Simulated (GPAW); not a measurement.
Crystal: CuO.

```
Cu O
1.0
     2.83633    0.00000    0.00000
    -1.41816    2.45633    0.00000
     0.00000    0.00000    2.76811
Cu O
1 1
Direct
  0.00000 0.00000 0.00000
  0.66667 0.33333 0.50000
```

Measurements of this composition are mostly on another form, of space group No. 15.

```yaml
Program: GPAW 26.7.0
Task: relaxation of cell and atoms
Functional: r2SCAN
Dispersion: D4
Potentials_or_basis: GPAW PAW data sets (gpaw-data 1.2.1)
Cutoff: 800 eV
Basis: pw
k_mesh: 8 × 8 × 7
Occupations: fermi-dirac, width 0.05 eV
Spin: no spin polarisation
```

At the start: pressure -7.6 GPa; volume 9.64 Å³/atom.

**Question.** Where does the relaxation end?

**Answer.** Over 7 steps the energy falls by 16.2 meV/atom and the volume is 9.32 Å³/atom (-3.3 %); space group P-6m2 (No. 187, to 0.05 Å).

Step by step:
```tsv
step	energy change (eV)	largest force (eV/Å)	pressure (GPa)	volume (Å³)
1	0.0000	0.0000	-7.56	19.29
2	-0.0114	0.0002	-5.73	19.10
3	-0.0283	0.0002	1.79	18.44
4	-0.0292	0.0002	1.24	18.49
5	-0.0321	0.0003	-0.23	18.65
6	-0.0323	0.0003	-0.19	18.66
7	-0.0323	0.0003	-0.03	18.65
```

Final structure:
```yaml
crystal:
  lattice:
    - [2.84299, -0.00001, 0.00000]
    - [-1.42150, 2.46210, 0.00000]
    - [0.00000, 0.00000, 2.66394]
  atoms:
    - { symbol: Cu, position: [0.00000, 0.00000, 0.00000] }
    - { symbol: O, position: [0.66668, 0.33332, 0.50000] }
```

Caveat: with this Cu data set, volumes or pressures lay over 1.5 % or 2 GPa off other programs in two to four cells of ten; the real-space grid changes only in steps as the cell moves; the PAW data sets were made with another functional, which shifts forces and pressure a little; an odd number of electrons without spin polarisation forces a metal; a magnetic or distorted state may lie lower; the run has no spin polarisation; pairwise dispersion overbinds metals, which lowers pressure and volume.

Timing: the r2SCAN+D4 cell relaxation behind this (2 atoms in its input) needed 12 min of wall time on one thread of Arm Neoverse V1. The host was shared, so the time is rough.
